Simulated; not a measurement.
Level of theory: DFT PBE, scalar-relativistic, plane waves, PAW. All cells share a 420 eV cutoff and Γ-centred k meshes spaced at most about 0.3 Å⁻¹ (about 0.25 or finer for metals, 2π included). Collinear spin in cells that started with moments and kept them past the coarse steps, no spin elsewhere.

All energies are static (0 K, no zero-point motion). All come from trial cells, and lower structures may exist.

Task: Order these relaxed structures of ScAl2N3 by energy, lowest first, with the energy over the lowest of them.
A.

```cif
data_structure
_symmetry_space_group_name_H-M 'P6/mmm'
_symmetry_Int_Tables_number 191
_cell_length_a 7.4526
_cell_length_b 7.4526
_cell_length_c 3.5231
_cell_angle_alpha 90.000
_cell_angle_beta 90.000
_cell_angle_gamma 120.000
_cell_volume 169.46
loop_
_atom_site_label
_atom_site_type_symbol
_atom_site_symmetry_multiplicity
_atom_site_Wyckoff_symbol
_atom_site_fract_x
_atom_site_fract_y
_atom_site_fract_z
_atom_site_occupancy
Sc1 Sc 1 a 0.00000 0.00000 0.00000 1
Al1 Al 2 c 0.33333 0.66667 0.00000 1
N1 N 2 d 0.33333 0.66667 0.50000 1
N2 N 1 b 0.00000 0.00000 0.50000 1
```

B.

```cif
data_structure
_symmetry_space_group_name_H-M 'P6/mmm'
_symmetry_Int_Tables_number 191
_cell_length_a 5.2576
_cell_length_b 5.2576
_cell_length_c 2.6519
_cell_angle_alpha 90.000
_cell_angle_beta 90.000
_cell_angle_gamma 120.000
_cell_volume 63.48
loop_
_atom_site_label
_atom_site_type_symbol
_atom_site_symmetry_multiplicity
_atom_site_Wyckoff_symbol
_atom_site_fract_x
_atom_site_fract_y
_atom_site_fract_z
_atom_site_occupancy
Sc1 Sc 1 a 0.00000 0.00000 0.00000 1
Al1 Al 2 c 0.66667 0.33333 0.00000 1
N1 N 3 g 0.50000 0.00000 0.50000 1
```

C.

```cif
data_structure
_symmetry_space_group_name_H-M 'P6/mmm'
_symmetry_Int_Tables_number 191
_cell_length_a 4.6208
_cell_length_b 4.6208
_cell_length_c 3.8497
_cell_angle_alpha 90.000
_cell_angle_beta 90.000
_cell_angle_gamma 120.000
_cell_volume 71.18
loop_
_atom_site_label
_atom_site_type_symbol
_atom_site_symmetry_multiplicity
_atom_site_Wyckoff_symbol
_atom_site_fract_x
_atom_site_fract_y
_atom_site_fract_z
_atom_site_occupancy
Sc1 Sc 1 b 0.00000 0.00000 0.50000 1
Al1 Al 2 c 0.33333 0.66667 0.00000 1
N1 N 1 a 0.00000 0.00000 0.00000 1
N2 N 2 d 0.33333 0.66667 0.50000 1
```

D.

```cif
data_structure
_symmetry_space_group_name_H-M 'R-3m:H'
_symmetry_Int_Tables_number 166
_cell_length_a 5.6161
_cell_length_b 5.6161
_cell_length_c 9.5690
_cell_angle_alpha 90.000
_cell_angle_beta 90.000
_cell_angle_gamma 120.000
_cell_volume 261.38
loop_
_atom_site_label
_atom_site_type_symbol
_atom_site_symmetry_multiplicity
_atom_site_Wyckoff_symbol
_atom_site_fract_x
_atom_site_fract_y
_atom_site_fract_z
_atom_site_occupancy
Sc1 Sc 3 a 0.00000 0.00000 0.00000 1
Al1 Al 6 c 0.33333 0.66667 0.92496 1
N1 N 9 d 0.83333 0.16667 0.16667 1
```

Result: D (0 meV/atom), B (121 meV/atom), C (380 meV/atom), A (960 meV/atom). Forms: D R-3m; B P6/mmm; C P6/mmm; A P6/mmm. Counting N atoms around Al and Sc (those within 1.25 times the shortest such distance or 1.15 times the sum of covalent radii, 1.27 where that leaves under three; a plus sign parts nearer from farther groups; the shortest distance is added where it exceeds 1.18 times the sum of covalent radii): D has Sc 6, Al 3; B has Sc 12 from 2.9 Å, Al 6; C has Sc 2+6, Al 2; A has Sc 2, Al 2.

Weakly bound directions are ill-defined at this level, which has no dispersion term (P6/mmm at 28.2 Å³/atom), and this can change margins and order among such cells. Cells relaxed within their symmetry can be saddle points. Some structure types and database cells were kept out of the candidates from the start, so a known form may be missing.

Cost: 4 of the runs behind this (PBE cell relaxation; inputs of 6 atoms) took 87 s to 5.2 min of wall time each, on one thread of Intel Xeon at 2.5 GHz (Skylake/Cascade Lake). Launch command: `dft run input.yaml --threads 1 --pin off --max-ram 2560MiB --backend cpu --events-out ev --progress --plain --runs-dir out`. The hosts were shared with other jobs. The program was a development build.
